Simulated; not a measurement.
GaF:

```
Ga F
1.0
     0.00000    2.57696    2.57696
     2.57696    0.00000    2.57696
     2.57696    2.57696    0.00000
Ga F
1 1
Direct
  0.25000 0.25000 0.25000
  0.00000 0.00000 0.00000
```

The cell was built by a generator and needn't be a form met in nature.

Base run:

- Program: an electronic-structure code
- Functional: RPBE
- Potentials or basis: built-in PAW
- Cutoff: 420 eV (not typed: the program's choice for these potentials)
- k mesh: 9 × 9 × 9
- Occupations: fermi-dirac, width 0.05 eV
- Spin: no spin polarisation

Its results: band gap on the k mesh 1.03 eV, direct; pressure 17.3 GPa.

Question: The run is repeated on the same cell with these changes: functional from RPBE to BLYP. What comes out?

Answer: Band gap on the k mesh 1.29 eV, direct; pressure 17.6 GPa.

Caveats: the k mesh misses the band edges, so the gap on the mesh is wider than the one along the path; so large a pressure means that the cell lies far from this level's equilibrium, or that cutoff or potentials fall short; the PAW data sets come from PBE, with cores solved anew for the run's functional, which leaves a small shift of forces and pressure.

Wall time of the runs with 2 atoms in the input: RPBE band structure, 2.1 s; BLYP band structure, 2.2 s. They ran on 2 threads of Arm Neoverse V2. This isn't a like-for-like benchmark. The hosts were shared with other jobs. The program was a development build.
